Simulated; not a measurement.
Method: DFT PBE, scalar-relativistic, plane waves, PAW. All cells share a 420 eV cutoff and Γ-centred k meshes spaced about 0.3 Å⁻¹ or finer (0.25 for metals, 2π included). These runs have no spin polarisation.

Temperature and zero-point effects are left out.

Two forms of Cu₄Bi₂S were relaxed alike.

A.

Space group P-3m1 (No. 164). a = 4.119 Å, b = 4.119 Å, c = 9.137 Å, α = 90.00°, β = 90.00°, γ = 120.00°
```
atom  site  symmetry       x       y       z
  Cu    2d       3m. 0.3333  0.6667  0.9579
  Cu    2c       3m. 0.0000  0.0000  0.1296
  Bi    2d       3m. 0.3333  0.6667  0.2879
   S    1b      -3m. 0.0000  0.0000  0.5000
```

B.

Space group F-43m (No. 216). a = 8.330 Å, b = 8.330 Å, c = 8.330 Å, α = 90.00°, β = 90.00°, γ = 90.00°
```json
{"atom": "Cu", "site": "16e", "symmetry": ".3m", "x": "0.3985", "y": "0.3985", "z": "0.1015"}
{"atom": "Bi", "site": "4d", "symmetry": "-43m", "x": "0.2500", "y": "0.2500", "z": "0.7500"}
{"atom": "Bi", "site": "4b", "symmetry": "-43m", "x": "0.5000", "y": "0.0000", "z": "0.0000"}
{"atom": "S", "site": "4c", "symmetry": "-43m", "x": "0.2500", "y": "0.2500", "z": "0.2500"}
```

**Question.** Which is lower in energy, and by how much?

**Answer.** A is lower, by 62 meV/atom. A has space group P-3m1 (No. 164), 19.2 Å³/atom and no gap on its mesh; B has space group F-43m (No. 216), 20.6 Å³/atom and no gap. Counting Bi or Cu atoms around S (for each partner element, those within 1.25 times its shortest distance or 1.15 times the sum of covalent radii, where it is the nearest in units of that sum or under 1.3; the shortest distance is added where it exceeds 1.18 times the sum of covalent radii), A has S 6 from 3.1 Å and B has S 4. The denser one is the lower, and pressure would at first widen the difference. Even the lower one lies +0.10 eV/atom against the reference forms of the elements (uncorrected), so neither is stable at this level. In A, around Cu on its first site lie 6 Cu at 2.50–2.51 Å, 3 Cu at 2.85 Å, 1 Bi at 3.02 Å and 3 Bi at 3.27 Å; Bi is surrounded by 3 Cu at 2.78 Å, 1 Cu at 3.02 Å, 3 S at 3.07 Å and 3 Cu at 3.27 Å; S has 6 Bi at 3.07 Å and 2 Cu at 3.38 Å; 1 more site not described. In B, Cu is surrounded by 1 S at 2.14 Å, 3 Cu at 2.39 Å, 6 Bi at 3.41–3.53 Å and 3 Cu at 3.50 Å; around Bi on its first site lie 12 Cu at 3.41 Å and 4 Bi at 3.61 Å; S is surrounded by 4 Cu at 2.14 Å and 4 Bi at 3.61 Å; 1 more site not described. Both come from trial cells of a structure search.

Spin–orbit coupling, which can matter for Bi, is left out. No Hubbard U is applied to the 3d shell of Cu. Trial moments fell under 0.15 μB along the way in P-3m1 and F-43m; another start might hold them. A has imaginary phonons (to 46i cm⁻¹ on its k mesh, which matters in a metal), so it may be a saddle point. A kick in its own cell came back all the same. Other cells relaxed within their symmetry can be saddle points.

Wall-clock times, where recorded: PBE cell relaxation (4 runs, 7 atoms), 55 s to 4.3 min each on one thread; PBE phonon run, 23 min on 3 threads. They ran on Arm Neoverse V1. Launch command of the longest: `dft run input.yaml --threads 3 --pin off --max-ram 7680MiB --backend cpu --events-out ev --progress --plain --runs-dir out`. The times give a sense of scale, and aren't a controlled comparison. The hosts were shared with other jobs. The program was a development build.
